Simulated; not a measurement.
# N started on an O site next to an O vacancy in orthorhombic Pca2_1 HfO2, 95 atoms, charge +2

Theory: DFT, PBEsol, PAW, plane waves.

Command:

```sh
dft run in.yaml --threads 8 --pin off --max-ram 118750MiB --runs-dir r --events-out ev --progress --plain --backend cuda --devices 0, --max-vram 170GiB
```

The input less its lattice and atoms (starting moments on atoms near the defect: 3 μB in all):

```yaml
crystal:
  symmetry: { detect: false }
kpoints:
  mp_grid: { grid: [1, 1, 1], shift: [0.25, 0.25, 0.25] }
hamiltonian:
  xc: pbesol
total_charge: 2
magnetization:
  spin_polarized: true
scf:
  occupations: { method: fermi_dirac, width: 0.01 }
relax:
  f_tol: 0.03
  max_steps: 80
  escape_saddle: false
  adjacent_minimum: "off"
output:
  forces: true
  eigenvalues: true
  populations: true
  charged_corrections: { epsilon: 28 }
```

Start:

```xyz
95
Lattice="10.4566 0.0000 0.0000 0.0000 10.0346 0.0000 0.0000 0.0000 10.0831" Properties=species:S:1:pos:R:3 pbc="T T T"
Hf    0.2095    1.3470    1.2694
Hf    0.1188    1.3029    6.2782
Hf    0.1565    6.3817    1.2485
Hf    0.1653    6.3567    6.3089
Hf    5.3919    1.3664    1.2610
Hf    5.4177    1.3265    6.2780
Hf    5.3919    6.3836    1.2492
Hf    5.3745    6.3944    6.2560
Hf    5.0838    3.6752    3.7796
Hf    5.0448    3.6595    8.8114
Hf    5.0632    8.6960    3.7644
Hf    5.0379    8.6973    8.7788
Hf   10.2764    3.6910    3.7947
Hf   10.2616    3.6939    8.7883
Hf   10.3059    8.6814    3.7852
Hf   10.3013    8.6827    8.8034
Hf    2.8021    3.6526    1.2817
Hf    2.7857    3.6932    6.2519
Hf    2.7817    8.6819    1.2411
Hf    2.7637    8.6670    6.2774
Hf    7.9728    3.6741    1.2570
Hf    8.0195    3.6494    6.2495
Hf    8.0268    8.6870    1.2725
Hf    8.0439    8.6621    6.3245
Hf    2.4302    1.3270    3.7661
Hf    2.4597    1.3340    8.7820
Hf    2.4755    6.3644    3.7429
Hf    2.4652    6.3442    8.8185
Hf    7.6500    1.3366    3.7615
Hf    7.7099    1.3365    8.8260
Hf    7.6654    6.3478    3.7445
Hf    7.6917    6.3671    8.8095
O     1.9201    0.3498    0.5475
O     1.9010    0.3718    5.6376
O     1.9191    5.3907    0.5717
O     1.9081    5.3922    5.6062
O     7.1340    0.3701    0.5582
O     7.1573    0.3672    5.6156
O     7.1467    5.3655    0.5542
O     7.1710    5.3368    5.6120
O     3.2855    4.6014    3.0861
O     3.2866    4.6224    8.1409
O     3.2985    9.6696    3.0677
O     3.3315    9.6795    8.1450
O     8.5070    4.6517    3.0565
O     8.5303    4.6505    8.1315
O     8.5599    9.6794    3.1099
O     8.5111    9.7031    8.1199
O     4.5517    4.6769    0.5626
O     4.5149    9.7021    0.5679
O     4.5508    9.6789    5.5879
O     9.7612    4.6662    0.5397
O     9.7936    4.6473    5.5661
O     9.7384    9.6669    0.5710
O     9.7623    9.6411    5.6002
O     0.6766    0.3362    3.0940
O     0.6828    0.3610    8.1171
O     0.6930    5.3862    3.0765
O     0.6746    5.3952    8.1035
O     5.8898    0.3562    3.0606
O     5.9150    0.3775    8.1246
O     5.8928    5.3668    3.1022
O     5.8798    5.3507    8.1286
O     3.9870    2.3146    2.5224
O     4.0167    2.2865    7.5424
O     3.9983    7.3319    2.5441
O     3.9967    7.3261    7.5671
O     9.2128    2.2824    2.5157
O     9.2576    2.2963    7.5606
O     9.2366    7.3128    2.5339
O     9.2194    7.2563    7.5466
O     1.3910    2.6983    2.4995
O     1.4255    2.7226    7.5581
O     1.4198    7.7271    2.5098
O     1.3639    7.7156    7.5713
O     6.6166    2.7249    2.5290
O     6.6501    2.7191    7.5696
O     6.5729    7.7353    2.5091
O     6.6013    7.7064    7.5432
O     1.2392    2.7299    5.0603
O     1.2012    2.7248   10.0684
O     1.2406    7.7580    5.0726
O     1.2288    7.7364   10.0635
O     6.4567    2.7041    5.0599
O     6.4467    2.6839   10.0576
O     6.4751    7.7164    5.0495
O     6.4449    7.7446   10.0599
O     3.8399    2.2930   10.0734
O     3.8582    7.3401    5.0201
O     3.8085    7.3200   10.0761
O     9.0738    2.3523    5.0641
O     9.0720    2.2919    0.0066
O     9.0695    7.3219    5.0008
O     9.0392    7.3010   10.0503
N     4.5337    4.6703    5.5826
```

Steps:

```
 step  energy less the first (eV)  largest force component (eV/Å)
start                       0.000                           3.125
    1                      -2.991                           1.049
    2                      -3.448                           0.716
    3                      -3.483                           0.485
    4                      -3.537                           0.064
    5                      -3.540                           0.027
```

End:

```
Hf O N
1.0
    10.45658    0.00000    0.00000
     0.00000   10.03455    0.00000
     0.00000    0.00000   10.08314
Hf O N
32 62 1
Direct
  0.01419 0.13692 0.12226
  0.01631 0.13272 0.62516
  0.01474 0.63373 0.12519
  0.01647 0.63762 0.61987
  0.51617 0.13287 0.12770
  0.52383 0.12374 0.63725
  0.51717 0.63413 0.12134
  0.51620 0.63138 0.62230
  0.48794 0.37635 0.36647
  0.48667 0.36311 0.87481
  0.48458 0.86612 0.37193
  0.48333 0.86193 0.87491
  0.98458 0.36755 0.37532
  0.98306 0.36467 0.87459
  0.98142 0.86555 0.37343
  0.98235 0.86573 0.87443
  0.26606 0.36823 0.12393
  0.24322 0.38997 0.65374
  0.26687 0.86715 0.12362
  0.26602 0.86555 0.62260
  0.76683 0.36744 0.12518
  0.76671 0.36673 0.62655
  0.76634 0.86732 0.12387
  0.76768 0.86451 0.62501
  0.22209 0.12638 0.36999
  0.23344 0.12913 0.87609
  0.23433 0.63785 0.36859
  0.23249 0.63892 0.87723
  0.73181 0.13331 0.37511
  0.73732 0.13222 0.87886
  0.73479 0.63576 0.37214
  0.73423 0.63312 0.87421
  0.18202 0.03498 0.05465
  0.18610 0.03891 0.55293
  0.18224 0.53574 0.05487
  0.18616 0.54493 0.54772
  0.68284 0.03694 0.05820
  0.68636 0.03377 0.55685
  0.68382 0.53499 0.05203
  0.67746 0.52871 0.54865
  0.31874 0.46941 0.30056
  0.31820 0.46460 0.82459
  0.31517 0.96281 0.30304
  0.31949 0.96436 0.80129
  0.81847 0.46652 0.30322
  0.82002 0.46590 0.80188
  0.81656 0.96582 0.30555
  0.81534 0.96187 0.80541
  0.43765 0.46007 0.05993
  0.43348 0.96463 0.05345
  0.42869 0.97511 0.54682
  0.93365 0.46638 0.05072
  0.93432 0.46502 0.55478
  0.93258 0.96627 0.05337
  0.93499 0.96362 0.55520
  0.06503 0.03577 0.30263
  0.06793 0.03064 0.80267
  0.06677 0.53702 0.30487
  0.08249 0.51926 0.78454
  0.56772 0.03393 0.30357
  0.56939 0.03263 0.81017
  0.56970 0.53945 0.29981
  0.56711 0.53104 0.80112
  0.38117 0.22670 0.26991
  0.37878 0.23416 0.73310
  0.38398 0.73118 0.24756
  0.38156 0.72742 0.74864
  0.88332 0.23054 0.25139
  0.88365 0.22822 0.75161
  0.88200 0.73083 0.24990
  0.88467 0.72697 0.75004
  0.13154 0.27080 0.24983
  0.12820 0.26072 0.75670
  0.13122 0.77269 0.24770
  0.13185 0.76818 0.74864
  0.63460 0.27092 0.25104
  0.63697 0.26697 0.75341
  0.63336 0.77087 0.24855
  0.63179 0.76656 0.74804
  0.12573 0.27227 0.50289
  0.11744 0.27063 0.00098
  0.11816 0.77517 0.49777
  0.11628 0.76831 0.99862
  0.59786 0.26220 0.50164
  0.61739 0.26866 0.00186
  0.61706 0.76963 0.49973
  0.61784 0.77008 0.99836
  0.36757 0.22780 0.00105
  0.36930 0.73027 0.49933
  0.36792 0.72960 0.99902
  0.86433 0.23196 0.50123
  0.86775 0.23139 0.00125
  0.86729 0.72923 0.49940
  0.86637 0.73012 0.00009
  0.41773 0.44682 0.55236
```

The calculation finished and met its thresholds.

Time: 11 s of wall time on one NVIDIA GB200 with 8 processor threads, on a host shared with other runs; peak host memory 2.3 GiB.

Task: How much energy did the relaxation gain, and which atom moved most?

Result: 3.54 eV in 5 steps, from a start with small random displacements; atom 18 (Hf) moved 0.47 Å, the median atom 0.05 Å (drift of the whole cell removed).

The moment started at 3 μB and ended at 1.0 μB; no other spin state is shown. The one k point has no symmetry partners, which can distort the end along one axis.
